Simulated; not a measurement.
Computed with an electronic-structure code, DFT PBE, scalar-relativistic, plane waves, PAW. All cells share a 420 eV cutoff and Γ-centred k meshes spaced at most about 0.3 Å⁻¹ (about 0.25 or finer for metals, 2π included). No spin polarisation.

Each guess is relaxed in cell and atoms at zero pressure, on a coarse mesh first where it starts far from rest and then on a converged one. The steps can't lower the symmetry of the start, but it can rise. Energies are static (0 K, no zero-point motion).

Two unrelaxed guesses for LiSi2:

A.

```cif
data_structure
_symmetry_space_group_name_H-M 'I4_1/amd:1'
_symmetry_Int_Tables_number 141
_cell_length_a 4.0933
_cell_length_b 4.0933
_cell_length_c 6.7338
_cell_angle_alpha 90.000
_cell_angle_beta 90.000
_cell_angle_gamma 90.000
_cell_volume 112.83
loop_
_atom_site_label
_atom_site_type_symbol
_atom_site_symmetry_multiplicity
_atom_site_Wyckoff_symbol
_atom_site_fract_x
_atom_site_fract_y
_atom_site_fract_z
_atom_site_occupancy
Li1 Li 4 a 0.00000 0.00000 0.00000 1
Si1 Si 8 d 0.50000 0.75000 0.12500 1
```

B.

```cif
data_structure
_symmetry_space_group_name_H-M 'C2/m'
_symmetry_Int_Tables_number 12
_cell_length_a 6.0229
_cell_length_b 3.3937
_cell_length_c 4.2006
_cell_angle_alpha 90.000
_cell_angle_beta 91.703
_cell_angle_gamma 90.000
_cell_volume 85.82
loop_
_atom_site_label
_atom_site_type_symbol
_atom_site_symmetry_multiplicity
_atom_site_Wyckoff_symbol
_atom_site_fract_x
_atom_site_fract_y
_atom_site_fract_z
_atom_site_occupancy
Li1 Li 2 a 0.00000 0.00000 0.00000 1
Si1 Si 4 i 0.81769 0.50000 0.68403 1
```

Question: Where do they end, and which end is lower?

Answer: A ends lower, by 46 meV/atom. A: I4_1/amd at 9.4 Å³/atom → Fd-3m (cubic Laves (C15) type) at 15.3 Å³/atom; B: C2/m at 14.3 Å³/atom → P-3m1 at 18.5 Å³/atom. Counting Si atoms around Li (those within 1.25 times the shortest such distance or 1.15 times the sum of covalent radii; a plus sign parts nearer from farther groups; the shortest distance is added where it is long for a bond), the end of A has Li 12 from 3.0 Å and the end of B has Li 6+6 from 2.9 Å. The end of A holds Si–Si bonds in all directions (shortest 2.53 Å); the end of B holds Si–Si nets (shortest 2.34 Å). End of A. Conventional cell: a = 7.159 Å. Li is surrounded by 12 Si at 2.97 Å and 4 Li at 3.10 Å; Si is surrounded by 6 Si at 2.53 Å and 6 Li at 2.97 Å. End of B. Conventional cell: a = 3.811 Å, c = 4.424 Å. Li has 6 Si at 2.85 Å and 6 Si at 3.41 Å; around Si lie 3 Si at 2.34 Å and 3 Li at 2.85 Å.

Cells without such a test can be saddle points. Shaken at random and relaxed again, the end of A came back. Neither end is the lowest form computed: that has space group Cmcm (No. 63) and lies 64 meV/atom below the better end. Some types were kept out of the candidates beforehand, so the set may lack a known form.
